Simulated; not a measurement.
# Electron scattering at the Σ5 (210) boundary in bcc Ta with Sn (substitutional)

Aim: the relaxed structure and the specific resistance of the Σ5 (210) boundary in bcc Ta with Sn (substitutional).

Calculated with an electronic-structure code; plane-wave DFT, PBE, PAW files; relaxation of a bicrystal slab with its lowest layers held; PAW set soft_1, in the first sound run; inputs show where later runs differ.

### Step 1. Set-up

The cell holds 25 atoms: 24 Ta and 1 Sn. Its edges and angles: a = 7.385 Å, b = 3.303 Å, c = 29.462 Å, α = 90.0°, β = 90.0°, γ = 90.0°. It derives from Ta. built on the (2 1 0) plane; 2 overlapping atoms removed and the grains opened by 0 Å. Vacuum lies along c.

### Step 2. Relaxing the bicrystal

The boundary is built by mirroring the lower grain in the boundary plane and removing any atoms that overlap; then the Sn is put in at the boundary. A thin bicrystal slab is relaxed first, with the lowest layers held and the upper grain free to shift and open.

input.yaml reads:

```yaml
crystal:
  lattice:
    - [7.3847486598, 0.0, 0.0]
    - [0.0, 3.30256, 0.0]
    - [0.0, 0.0, 29.46187165]
  atoms:
    - { symbol: Ta, position: [0.7000000001, 0.5, 0.1697108744] }
    - { symbol: Ta, position: [1.0e-10, 0.0, 0.1947763175] }
    - { symbol: Ta, position: [0.3, 0.5, 0.2198417605] }
    - { symbol: Ta, position: [0.6, 0.0, 0.2449072036] }
    - { symbol: Ta, position: [0.9, 0.5, 0.2699726466] }
    - { symbol: Ta, position: [0.2, 0.0, 0.2950380897] }
    - { symbol: Ta, position: [0.5, 0.5, 0.3201035327] }
    - { symbol: Ta, position: [0.8, 0.0, 0.3451689758] }
    - { symbol: Ta, position: [0.1, 0.5, 0.3702344188] }
    - { symbol: Ta, position: [0.4, 0.0, 0.3952998619] }
    - { symbol: Ta, position: [0.7, 0.5, 0.4203653049] }
    - { symbol: Sn, position: [0.0, 0.0, 0.445430748] }
    - { symbol: Ta, position: [0.4, 0.0, 0.4955616341] }
    - { symbol: Ta, position: [0.1, 0.5, 0.5206270771] }
    - { symbol: Ta, position: [0.8, 0.0, 0.5456925202] }
    - { symbol: Ta, position: [0.5, 0.5, 0.5707579632] }
    - { symbol: Ta, position: [0.2, 0.0, 0.5958234063] }
    - { symbol: Ta, position: [0.9, 0.5, 0.6208888493] }
    - { symbol: Ta, position: [0.6, 0.0, 0.6459542924] }
    - { symbol: Ta, position: [0.3, 0.5, 0.6710197354] }
    - { symbol: Ta, position: [1.0e-10, 0.0, 0.6960851785] }
    - { symbol: Ta, position: [0.7000000001, 0.5, 0.7211506215] }
    - { symbol: Ta, position: [0.4000000001, 0.0, 0.7462160646] }
    - { symbol: Ta, position: [0.1000000001, 0.5, 0.7712815076] }
    - { symbol: Ta, position: [0.8000000001, 0.0, 0.7963469507] }
kpoints:
  mp_grid: { grid: [3, 7, 1] }
hamiltonian:
  xc: pbe
  pseudopotentials: { kind: paw, paw: { folder: soft_1 } }
scf:
  occupations: { method: fermi_dirac, width: 0.1 }
relax:
  f_tol: 0.03
  max_steps: 80
  constraints: [{ sites: [0, 1, 2, 3, 4] }]
```

The run is started by

```sh
$ dft run input.yaml --threads 4 --pin off --max-ram 15360MiB --backend cpu --events-out ev --progress --plain --runs-dir out
```

Numbers of over 12 decimals in the logs are rounded to 6 here.

Output:

```text
Engine: dft, aarch64-unknown-linux-gnu
Pseudopotentials: kind: paw
Pseudopotential: Ta, paw, valence charge 13, recommended cutoff 420 eV (normal), soft_1/Ta.paw
Pseudopotential: Sn, paw, valence charge 14, recommended cutoff 420 eV (normal), soft_1/Sn.paw
Functional definition: PBE
  parameter kappa = 0.804
  parameter beta = 0.066725
  exchange = pbe_x(kappa = kappa, mu = beta*pi^2/3)
  correlation = pbe_c(beta = beta)
Crystal: 25 atoms, lattice volume = 718.533 Å³
Basis set: ecut = 420 eV, 14181 PW (Γ), exchange–correlation on 100×48×400 points (8 copies of the dense FFT grid, shifted against one another)
Bands: 196, of which v1, the nominal top of the filled ones, is band 163 counted from 1 (162 counted from 0)
Symmetry: 2 space group operations
Space group: Pm (ITA 6), of the structure as read, at distance tolerance 9.0e-5 Å
k-points: 8 of 21 (time reversal used)
Non-local potential: Ta, projectors of the file, l = 0: 3, l = 1: 2, l = 2: 2, l = 3: 1
Non-local potential: Sn, projectors of the file, l = 0: 2, l = 1: 2, l = 2: 2, l = 3: 1
PAW form: soft (Blöchl's): semilocal exchange-correlation on the pseudo side does not see the compensation charge
PAW one-centre angular grid: Ta, 590 points (default); XC on 64 Gauss nodes
PAW one-centre angular grid: Sn, 590 points (default); XC on 64 Gauss nodes
Initial density: superposition of atomic densities (neutral atoms: chi_scale 0, normalization atom)
Initial wavefunctions: pseudopotential atomic-orbital guess
Functional: x = pbe(κ = 0.804, μ = 0.219515), c = pbe(β = 0.066725)
SCF iter   1: F=—  HF=-244427.509166 eV  |F-HF|=—  |Δ(HF+E_count)|=         —  Δρ=5.12e-2  dr2=2.86e2  ethr=3.10e-3  ⟨swp⟩=9.5  Hψ=7622  notcnv=0  defer=6
preconditioner: auto → LDOS  [metal: Δε(μ)=0.031 eV  Ē_g=4.366 eV  σ=0.100 eV  W_gap=0.08  n_scr=164 (ndim 8)  ℏωp=15.4 eV  f_vac=0.283  D(μ)=18.92/eV (n_scr^D=134)  β→1.0]
SCF iter   2: F=—  HF=-244432.772809 eV  |F-HF|=—  |Δ(HF+E_count)|=    5.26e0  Δρ=7.03e-2  dr2=9.59e2  ethr=3.10e-3  ⟨swp⟩=16.6  Hψ=12046  notcnv=0  defer=19  recentre
SCF iter   3: F=—  HF=-244415.081309 eV  |F-HF|=—  |Δ(HF+E_count)|=    1.77e1  Δρ=2.55e-2  dr2=8.22e1  ethr=3.10e-3  ⟨swp⟩=13.9  Hψ=8166  notcnv=0  defer=12
SCF iter   4: F=—  HF=-244411.733210 eV  |F-HF|=—  |Δ(HF+E_count)|=    3.35e0  Δρ=4.64e-3  dr2=6.25e-1  ethr=3.10e-3  ⟨swp⟩=7.2  Hψ=2838  notcnv=0  defer=18
SCF iter   5: F=—  HF=-244411.708856 eV  |F-HF|=—  |Δ(HF+E_count)|=   2.44e-2  Δρ=2.36e-3  dr2=6.31e-1  ethr=1.92e-4  ⟨swp⟩=3.8  Hψ=2656  notcnv=0  defer=16
SCF iter   6: F=—  HF=-244411.700608 eV  |F-HF|=—  |Δ(HF+E_count)|=   8.25e-3  Δρ=6.67e-4  dr2=1.73e-2  ethr=1.92e-4  ⟨swp⟩=1.8  Hψ=1634  notcnv=0  defer=10
SCF iter   7: F=—  HF=-244411.700012 eV  |F-HF|=—  |Δ(HF+E_count)|=   5.96e-4  Δρ=2.44e-4  dr2=8.46e-4  ethr=5.32e-6  ⟨swp⟩=2.0  Hψ=2085  notcnv=0  defer=10
SCF iter   8: F=—  HF=-244411.700938 eV  |F-HF|=—  |Δ(HF+E_count)|=   9.25e-4  Δρ=8.27e-5  dr2=3.20e-4  ethr=2.59e-7  ⟨swp⟩=2.9  Hψ=2259  notcnv=0  defer=10
SCF iter   9: F=—  HF=-244411.700964 eV  |F-HF|=—  |Δ(HF+E_count)|=   2.67e-5  Δρ=3.36e-5  dr2=1.58e-4  ethr=9.82e-8  ⟨swp⟩=2.0  Hψ=1997  notcnv=0  defer=10
SCF iter  10: F=-244411.700959 eV  HF=-244411.700966 eV  |F-HF|=6.70e-6  |Δ(HF+E_count)|=   1.20e-6  Δρ=1.10e-5  dr2=8.43e-6  ethr=6.90e-9  ⟨swp⟩=3.6  Hψ=5112  notcnv=0
SCF 1 converged in 10 iterations: F = -244411.700959 eV  dr2 = 8.43e-6
  greatest PAW one-centre occupation: 0.999 electrons in one spin orbital (limit 2), on the Ta atom at site 5 (counted from 0), in its partial waves of l = 0
relax step   1: F+E_penalty+E_count = -244411.70095889 eV  Δ(F+E_penalty+E_count) = +0.000e0 eV  max|allowed force component| = 1.687e0 eV/Å  Δτ_max = 0.0000 Å  (10 SCF iters, dr2 threshold 2.25e-5 eV, accepted)
Initial density: handed on by an earlier stage of this run
Initial wavefunctions: those handed on with the density
iter 1 solved again at ethr=2.38e-3 eV; its pass at ethr=3.10e-3 eV (dr2=7.77e0 eV) is discarded
SCF iter   1: F=—  HF=-244412.828026 eV  |F-HF|=—  |Δ(HF+E_count)|=         —  Δρ=1.23e-2  dr2=7.92e0  ethr=2.38e-3  ⟨swp⟩=2.8  Hψ=5444  notcnv=0  defer=7
preconditioner: auto → LDOS  [metal: Δε(μ)=0.013 eV  Ē_g=3.815 eV  σ=0.100 eV  W_gap=0.03  n_scr=164 (ndim 8)  ℏωp=15.4 eV  f_vac=0.291  D(μ)=29.69/eV (n_scr^D=276)  β→1.0]
SCF iter   2: F=—  HF=-244412.384042 eV  |F-HF|=—  |Δ(HF+E_count)|=   4.44e-1  Δρ=4.85e-3  dr2=5.10e-1  ethr=2.38e-3  ⟨swp⟩=3.4  Hψ=2164  notcnv=0  defer=7
SCF iter   3: F=—  HF=-244412.342632 eV  |F-HF|=—  |Δ(HF+E_count)|=   4.14e-2  Δρ=2.05e-3  dr2=1.21e-1  ethr=1.56e-4  ⟨swp⟩=2.5  Hψ=3145  notcnv=0  defer=6
SCF iter   4: F=—  HF=-244412.324120 eV  |F-HF|=—  |Δ(HF+E_count)|=   1.85e-2  Δρ=4.52e-4  dr2=7.53e-3  ethr=3.72e-5  ⟨swp⟩=3.2  Hψ=2986  notcnv=0  defer=6
SCF iter   5: F=—  HF=-244412.322453 eV  |F-HF|=—  |Δ(HF+E_count)|=   1.67e-3  Δρ=1.35e-4  dr2=4.57e-4  ethr=2.31e-6  ⟨swp⟩=2.0  Hψ=2087  notcnv=0  defer=6
SCF iter   6: F=-244412.322429 eV  HF=-244412.322437 eV  |F-HF|=8.67e-6  |Δ(HF+E_count)|=   1.53e-5  Δρ=4.02e-5  dr2=2.32e-5  ethr=3.07e-8  ⟨swp⟩=3.2  Hψ=6119  notcnv=0
SCF 2 converged in 6 iterations: F = -244412.322429 eV  dr2 = 2.32e-5
  greatest PAW one-centre occupation: 0.999 electrons in one spin orbital (limit 2), on the Ta atom at site 20 (counted from 0), in its partial waves of l = 0
relax step   2: F+E_penalty+E_count = -244412.32242859 eV  Δ(F+E_penalty+E_count) = -6.215e-1 eV  max|allowed force component| = 8.130e-1 eV/Å  Δτ_max = 0.1938 Å  (6 SCF iters, dr2 threshold 1.00e-4 eV, accepted)
SCF iter   1: F=—  HF=-244412.961936 eV  |F-HF|=—  |Δ(HF+E_count)|=         —  Δρ=1.22e-2  dr2=1.46e1  ethr=3.10e-3  ⟨swp⟩=7.1  Hψ=3909  notcnv=0  defer=7
preconditioner: auto → LDOS  [metal: Δε(μ)=0.013 eV  Ē_g=3.844 eV  σ=0.100 eV  W_gap=0.03  n_scr=164 (ndim 8)  ℏωp=15.4 eV  f_vac=0.296  D(μ)=28.65/eV (n_scr^D=244)  β→1.0]
SCF iter   2: F=—  HF=-244412.642894 eV  |F-HF|=—  |Δ(HF+E_count)|=   3.19e-1  Δρ=3.60e-3  dr2=4.62e-1  ethr=3.10e-3  ⟨swp⟩=2.0  Hψ=1852  notcnv=0  defer=5
SCF iter   3: F=—  HF=-244412.632568 eV  |F-HF|=—  |Δ(HF+E_count)|=   1.03e-2  Δρ=1.94e-3  dr2=8.94e-2  ethr=1.42e-4  ⟨swp⟩=2.0  Hψ=2893  notcnv=0  defer=8
SCF iter   4: F=—  HF=-244412.617597 eV  |F-HF|=—  |Δ(HF+E_count)|=   1.50e-2  Δρ=4.20e-4  dr2=4.94e-3  ethr=2.74e-5  ⟨swp⟩=2.0  Hψ=2650  notcnv=0  defer=8
SCF iter   5: F=—  HF=-244412.615904 eV  |F-HF|=—  |Δ(HF+E_count)|=   1.69e-3  Δρ=1.15e-4  dr2=3.09e-4  ethr=1.52e-6  ⟨swp⟩=3.4  Hψ=2899  notcnv=0  defer=8
SCF iter   6: F=—  HF=-244412.615916 eV  |F-HF|=—  |Δ(HF+E_count)|=   1.19e-5  Δρ=4.21e-5  dr2=5.28e-5  ethr=9.49e-8  ⟨swp⟩=2.0  Hψ=2170  notcnv=0  defer=8
SCF iter   7: F=-244412.615913 eV  HF=-244412.615921 eV  |F-HF|=8.30e-6  |Δ(HF+E_count)|=   5.38e-6  Δρ=2.30e-5  dr2=1.18e-5  ethr=1.27e-8  ⟨swp⟩=4.8  Hψ=4832  notcnv=0
SCF 3 converged in 7 iterations: F = -244412.615913 eV  dr2 = 1.18e-5
relax step   3: F+E_penalty+E_count = -244412.61591276 eV  Δ(F+E_penalty+E_count) = -2.935e-1 eV  max|allowed force component| = 4.572e-1 eV/Å  Δτ_max = 0.1927 Å  (7 SCF iters, dr2 threshold 4.13e-5 eV, accepted)
[... from here on, the SCF cycles and remarks between the steps are left out ...]
relax step   4: F+E_penalty+E_count = -244412.75590622 eV  Δ(F+E_penalty+E_count) = -1.400e-1 eV  max|allowed force component| = 2.488e-1 eV/Å  Δτ_max = 0.1948 Å  (6 SCF iters, dr2 threshold 4.86e-5 eV, accepted)
relax step   5: F+E_penalty+E_count = -244412.77870622 eV  Δ(F+E_penalty+E_count) = -2.280e-2 eV  max|allowed force component| = 8.893e-2 eV/Å  Δτ_max = 0.0967 Å  (6 SCF iters, dr2 threshold 1.83e-5 eV, accepted)
relax step   6: F+E_penalty+E_count = -244412.76781509 eV  Δ(F+E_penalty+E_count) = +1.089e-2 eV  max|allowed force component| = 4.810e-1 eV/Å  Δτ_max = 0.1606 Å  (7 SCF iters, dr2 threshold 1.01e-6 eV, rejected (line search))
relax step   7: F+E_penalty+E_count = -244412.79138692 eV  Δ(F+E_penalty+E_count) = -1.268e-2 eV  max|allowed force component| = 8.985e-2 eV/Å  Δτ_max = 0.0803 Å  (8 SCF iters, accepted)
relax step   8: F+E_penalty+E_count = -244412.79549269 eV  Δ(F+E_penalty+E_count) = -4.106e-3 eV  max|allowed force component| = 7.070e-2 eV/Å  Δτ_max = 0.0891 Å  (7 SCF iters, dr2 threshold 1.03e-6 eV, accepted)
relax step   9: F+E_penalty+E_count = -244412.79757065 eV  Δ(F+E_penalty+E_count) = -2.078e-3 eV  max|allowed force component| = 5.303e-2 eV/Å  Δτ_max = 0.0325 Å  (5 SCF iters, dr2 threshold 3.09e-6 eV, accepted)
relax step  10: F+E_penalty+E_count = -244412.79812860 eV  Δ(F+E_penalty+E_count) = -5.580e-4 eV  max|allowed force component| = 4.679e-2 eV/Å  Δτ_max = 0.0195 Å  (5 SCF iters, dr2 threshold 1.58e-6 eV, accepted)
relax step  11: F+E_penalty+E_count = -244412.79849402 eV  Δ(F+E_penalty+E_count) = -3.654e-4 eV  max|allowed force component| = 1.083e-2 eV/Å  Δτ_max = 0.0123 Å  (5 SCF iters, dr2 threshold 1.23e-6 eV, accepted)
iter 1 solved again at ethr=9.55e-11 eV; its pass at ethr=3.10e-3 eV (dr2=3.11e-7 eV) is discarded
SCF iter   1: F=—  HF=-244412.798420 eV  |F-HF|=—  |Δ(HF+E_count)|=         —  Δρ=4.32e-6  dr2=3.14e-7  ethr=9.55e-11  ⟨swp⟩=2.0  Hψ=3800  notcnv=0  defer=10
preconditioner: auto → LDOS  [metal: Δε(μ)=0.026 eV  Ē_g=3.863 eV  σ=0.100 eV  W_gap=0.07  n_scr=164 (ndim 8)  ℏωp=15.4 eV  f_vac=0.303  D(μ)=28.72/eV (n_scr^D=244)  β→1.0]
SCF iter   2: F=—  HF=-244412.798494 eV  |F-HF|=—  |Δ(HF+E_count)|=   7.43e-5  Δρ=2.64e-6  dr2=1.45e-7  ethr=9.55e-11  ⟨swp⟩=2.0  Hψ=2847  notcnv=0  defer=10
SCF iter   3: F=-244412.798494 eV  HF=-244412.798494 eV  |F-HF|=1.60e-9  |Δ(HF+E_count)|=   1.41e-8  Δρ=1.02e-6  dr2=1.58e-8  ethr=3.07e-11  ⟨swp⟩=4.8  Hψ=5113  notcnv=0
SCF 12 converged in 3 iterations: F = -244412.798494 eV  dr2 = 1.58e-8
relax step  12: F+E_penalty+E_count = -244412.79849420 eV  Δ(F+E_penalty+E_count) = -1.786e-7 eV  max|allowed force component| = 1.083e-2 eV/Å  Δτ_max = 0.0000 Å  (3 SCF iters, accepted)
SCF converged after 3 iterations
Free energy (F): -244412.798494 eV
Harris-Foulkes:  -244412.798494 eV  (|F-HF|=1.60e-9)
Internal energy: -244411.857888 eV  (E = F + TS)
E sigma→0 (E₀):  -244412.328191 eV
Entropy (-TS):   -0.940606 eV (-37.624 meV/atom)
Fermi energy:    10.294105 eV
--- Per-component energies (eV) ---
  E_band       = -5236.758730
  E_kinetic    = 9590.061314
  E_local      = -258315.392265  (includes V_loc(G=0)·N_el)
  E_nonlocal   = -118.956970
  E_hartree    = 126036.294257
  E_xc         = -7821.406106
  E_vxc        = -5668.427533  (∫ρ·V_xc dr)
  E_paw        = -203680.259528  (= ΣΔE_a)
  E_vpaw       = -2796.639609  (= ΣTr[D̂ρ^β])
  E_aug_tail   = 0.002543  (compensation charges beyond the density's cutoff)
  E_ewald      = 89897.798867
  E_smearing   = -0.940606  (= −TS)
  E_closure    = -0.000000  (closes the sum)
  Σ components = -244412.798494   (vs F -244412.798494, Δ=0.00e0)
--- Forces (eV/Å), atoms counted from 1 ---
  atom   1  Ta     0.43499600    -0.00000000     1.74041005
  atom   2  Ta    -0.82299831     0.00000000    -0.23228918
  atom   3  Ta    -0.03051399     0.00000000    -0.47439724
  atom   4  Ta     0.49127753    -0.00000000    -0.79540691
  atom   5  Ta    -0.06914817     0.00000000    -0.25270030
  atom   6  Ta    -0.00325147    -0.00000000     0.00387149
  atom   7  Ta     0.00991983    -0.00000000     0.00091462
  atom   8  Ta     0.00019913    -0.00000000     0.00555934
  atom   9  Ta     0.00213385    -0.00000000    -0.00146006
  atom  10  Ta     0.00806325    -0.00000000     0.00680574
  atom  11  Ta    -0.00765453     0.00000000    -0.00653458
  atom  12  Sn    -0.00713698     0.00000000     0.00562176
  atom  13  Ta     0.00001922    -0.00000000     0.00148261
  atom  14  Ta     0.00014530    -0.00000000    -0.00062052
  atom  15  Ta    -0.00805515     0.00000000    -0.00622757
  atom  16  Ta    -0.00094865     0.00000000     0.00254077
  atom  17  Ta     0.01083411     0.00000000     0.00386888
  atom  18  Ta     0.00290737    -0.00000000    -0.00475818
  atom  19  Ta    -0.00362664    -0.00000000    -0.00386278
  atom  20  Ta    -0.00096480    -0.00000000     0.00528022
  atom  21  Ta    -0.00237004     0.00000000     0.00521419
  atom  22  Ta    -0.00540194     0.00000000    -0.00077769
  atom  23  Ta    -0.00127700    -0.00000000     0.00178330
  atom  24  Ta     0.00309080    -0.00000000    -0.00009612
  atom  25  Ta    -0.00026715    -0.00000000    -0.00422034
  max |Σ_I F_I| component: 2.85e-5 eV/Å
--- Relaxed structure (12 steps of the walk, 11 accepted, 0 SCFs on fresh bases) ---
  F+E_penalty+E_count = -244412.79849420 eV   max|allowed force component| = 1.083e-2 eV/Å
  atoms:
    - { symbol: Ta, position: [0.7000000001, 0.500000, 0.169711] }
    - { symbol: Ta, position: [9.999999999999999e-11, 0.0, 0.194776] }
    - { symbol: Ta, position: [0.3, 0.500000, 0.219842] }
    - { symbol: Ta, position: [0.6, 0.0, 0.244907] }
    - { symbol: Ta, position: [0.9, 0.500000, 0.269973] }
    - { symbol: Ta, position: [0.202360, -5.858737496870377e-19, 0.292407] }
    - { symbol: Ta, position: [0.504536, 0.500000, 0.320784] }
    - { symbol: Ta, position: [0.800892, -2.214561386893459e-19, 0.349627] }
    - { symbol: Ta, position: [0.105000, 0.500000, 0.364364] }
    - { symbol: Ta, position: [0.412276, -3.04764429091434e-18, 0.393883] }
    - { symbol: Ta, position: [0.683325, 0.500000, 0.439546] }
    - { symbol: Sn, position: [0.012823, -3.183452423233966e-18, 0.439274] }
    - { symbol: Ta, position: [0.408408, -2.0873361543390054e-18, 0.484507] }
    - { symbol: Ta, position: [0.104357, 0.500000, 0.514380] }
    - { symbol: Ta, position: [0.799618, 0, 0.528822] }
    - { symbol: Ta, position: [0.505271, 0.500000, 0.557467] }
    - { symbol: Ta, position: [0.203012, -7.478037889877597e-19, 0.586410] }
    - { symbol: Ta, position: [0.898199, 0.500000, 0.607344] }
    - { symbol: Ta, position: [0.597016, 7.407278598448686e-19, 0.632758] }
    - { symbol: Ta, position: [0.296863, 0.500000, 0.661928] }
    - { symbol: Ta, position: [-0.00539815, 1.3401090777390131e-18, 0.685338] }
    - { symbol: Ta, position: [0.692494, 0.500000, 0.708529] }
    - { symbol: Ta, position: [0.386233, 3.417801076922551e-18, 0.736932] }
    - { symbol: Ta, position: [0.084431, 0.500000, 0.759818] }
    - { symbol: Ta, position: [0.789419, 2.626758990123778e-18, 0.776606] }
```

The job ended after 7.3 min (4 threads of Arm Neoverse V1, shared host; peak memory 2.9 GiB).

Step by step:

| step | energy less that of the first step (eV) | largest force component (eV/Å) |
| --- | --- | --- |
| 1 | 0.0000 | 1.6867 |
| 2 | -0.6215 | 0.8130 |
| 3 | -0.9150 | 0.4572 |
| 4 | -1.0549 | 0.2488 |
| 5 | -1.0777 | 0.0889 |
| 6 | -1.0669 | 0.4810 |
| 7 | -1.0904 | 0.0899 |
| 8 | -1.0945 | 0.0707 |
| 9 | -1.0966 | 0.0530 |
| 10 | -1.0972 | 0.0468 |
| 11 | -1.0975 | 0.0108 |
| 12 | -1.0975 | 0.0108 |

Relaxation step 6 was tried and not accepted.

The run keeps the 2 symmetry operations that it works with, so distortions that break them were not tested.

The atoms that moved most (Å):

| atom | dx | dy | dz | length |
| --- | --- | --- | --- | --- |
| Ta25 | -0.078 | 0.000 | -0.582 | 0.587 |
| Ta11 | -0.123 | 0.000 | 0.565 | 0.578 |
| Ta15 | -0.003 | 0.000 | -0.497 | 0.497 |
| Ta18 | -0.013 | 0.000 | -0.399 | 0.399 |
| Ta16 | 0.039 | 0.000 | -0.392 | 0.394 |
| Ta19 | -0.022 | 0.000 | -0.389 | 0.389 |
| Ta22 | -0.055 | 0.000 | -0.372 | 0.376 |
| Ta24 | -0.115 | 0.000 | -0.338 | 0.357 |

This step gave:

| Item | Value |
| --- | --- |
| free energy | -244412.7985 eV |
| energy at zero smearing | -244412.3282 eV |
| Fermi energy | 10.29 eV |

The largest force component on a free atom ends at 0.011 eV/Å, under the tolerance of 0.03, after 12 steps.

(Part 1 of 2 ends here.)

[Logs are printed without paths, hosts, clocks, repeated set-up lines and the standing remarks that a program may print on its own settings, such as how far it seeks lower states.]

[Hosts, paths, dates, database ids (printed as entryN), source tags and the programs' standing remarks are cut or masked in the printed files.]
